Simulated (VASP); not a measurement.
A VASP 6.6.1 single-point calculation on Mg$_{2}$Sn

INCAR

```
LASPH = .TRUE.
ENCUT = 520
LREAL = .FALSE.
IVDW = 12
NELM = 120
ISMEAR = -1
NBANDS = 16
PREC = Normal
LWAVE = .FALSE.
ISIF = 2
METAGGA = TPSS
SIGMA = 0.02
NSW = 0
LCHARG = .FALSE.
IBRION = -1
EDIFF = 1E-7
```

KPOINTS

```
KPOINTS created by Atomic Simulation Environment
0
Gamma
6 6 6
0 0 0
```

POSCAR

```
Sn Mg
 1.0000000000000000
     0.0000000000000000    3.3799352820999999    3.4137346349000000
     3.3799352820999999    0.0000000000000000    3.4137346349000000
     3.3799352820999999    3.3799352820999999    0.0000000000000000
 Sn  Mg
   1   2
Cartesian
  0.0000000000000000  0.0000000000000000  0.0000000000000000
  1.6899676410500000  1.6899676410500000  1.7068673174500000
  5.0699029231500008  5.0699029231500008  5.1206019523500004
```

The recommended PBE PAW datasets give the neutral cell 18 valence electrons.

Command

```
mpirun -np 1 vasp_std
```

Q: How does this run end, and what does it give?

A: It converged. Results: gap between bands v and c on the k mesh -0.03 eV (bands overlap: a metal); least direct gap on the k mesh 1.44 eV; pressure -2.9 GPa. Band v is the last that the valence electrons fill when counted band by band, and c is the next.

OSZICAR

```
N       E                     dE             d eps       ncg     rms          rms(c)
DAV:   1     0.896117254737E+02    0.89612E+02   -0.91322E+03   968   0.131E+03
DAV:   2    -0.113918331680E+02   -0.10100E+03   -0.98183E+02  1000   0.330E+02
DAV:   3    -0.208003331205E+02   -0.94085E+01   -0.93256E+01  1312   0.955E+01
DAV:   4    -0.210389186917E+02   -0.23859E+00   -0.23854E+00  1216   0.167E+01
DAV:   5    -0.210442299403E+02   -0.53112E-02   -0.53111E-02  1320   0.244E+00    0.817E+00
DAV:   6    -0.231826177437E+02   -0.21384E+01   -0.57515E+00   960   0.262E+01    0.143E+00
DAV:   7    -0.231687255696E+02    0.13892E-01   -0.95970E-02  1368   0.331E+00    0.846E-01
DAV:   8    -0.231586220108E+02    0.10104E-01   -0.49449E-02  1016   0.210E+00    0.231E-01
DAV:   9    -0.231579044304E+02    0.71758E-03   -0.26936E-03  1232   0.301E-01    0.151E-01
DAV:  10    -0.231585976577E+02   -0.69323E-03   -0.67607E-04  1000   0.217E-01    0.709E-02
DAV:  11    -0.231586105446E+02   -0.12887E-04   -0.12250E-04  1136   0.972E-02    0.473E-02
DAV:  12    -0.231586404020E+02   -0.29857E-04   -0.52241E-05   976   0.616E-02    0.441E-03
DAV:  13    -0.231586399363E+02    0.46572E-06   -0.23552E-06  1344   0.777E-03    0.373E-03
DAV:  14    -0.231586395315E+02    0.40476E-06   -0.24426E-07  1016   0.498E-03    0.185E-03
DAV:  15    -0.231586397212E+02   -0.18970E-06   -0.13034E-07   984   0.221E-03    0.813E-05
DAV:  16    -0.231586397382E+02   -0.16938E-07   -0.23638E-09   584   0.396E-04
   1 F= -.24441858E+02 E0= -.24441552E+02  d E =-.611477E-03
```

Standard output (part)

```
POSCAR found type information on POSCAR SnMg
 POSCAR found :  2 types and       3 ions
 LDA part: xc-table for (None), standard interpolation
 POSCAR, INCAR and KPOINTS ok, starting setup
 WAVECAR not read
 entering main loop
```

On sound settings PBE gives a gap of -0.23 eV on its mesh and a pressure of 0.5 GPa for the intended cell.

Timing: the VASP run behind this (3 atoms in its input) took 70 s on one MPI rank of Intel Xeon Platinum 8488C. The host was shared with other jobs, which can slow a run.
